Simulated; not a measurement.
# Two states of Gd2Pd2Pb

```xyz
10
Lattice="7.8782 -0.0400 -0.1637 -0.0400 7.5568 0.0710 -0.0783 0.0339 3.9957" Properties=species:S:1:pos:R:3 pbc="T T T"
Pb    7.7751    0.2070    3.6877
Pb    3.8335    3.5852   -0.0106
Pd    2.8877    6.8354    3.9147
Pd    0.9174    2.9928    0.2576
Pd    4.7542    0.7536   -0.0810
Pd    6.6170    4.7335   -0.0284
Gd    1.3397    5.2586    2.2699
Gd    2.4509    1.5247    2.1397
Gd    6.5854    2.4874    1.8118
Gd    5.0334    6.2548    1.8222
```

Single point with r2SCAN, with U_eff = 5.62 eV on Gd f (all-electron-ortho-atomic projectors). Cutoff 500 eV, PAW datasets, 3×3×5 (shifted by 0, 0, 0.5 steps) k mesh, gaussian filling (width 0.0109 eV).

State A: Gd7 up, Gd8 up, Gd9 down, Gd10 up (collinear spin). State B: Gd7 up, Gd8 up, Gd9 up, Gd10 up (collinear spin).

Which state is lower, and how do they differ?

State B is lower by 2.1 meV an atom at zero smearing. So small a gap isn't resolved on this mesh where a state is a metal.

| state | free energy (meV/atom) | largest moment in a small sphere (μB) | net moment (μB/cell) | gap on mesh (eV) | pressure (GPa) | largest force (eV/Å) |
| --- | --- | --- | --- | --- | --- | --- |
| A | 2.1 | 7.12 | 14.71 | metal | 1.5 | 4.65 |
| B | 0.0 | 7.12 | 29.20 | metal | 1.5 | 4.67 |

Origin: a strained cell with displaced atoms, so it need not be a known compound. Caveats: the k mesh is coarse if the cell is a metal; atoms or cell far from equilibrium.

Of two timed runs behind this (inputs of 10 atoms), the shorter needed 2 min of wall time and the longer 2.3 min, on 2 threads (processor not recorded). The program was a development build.
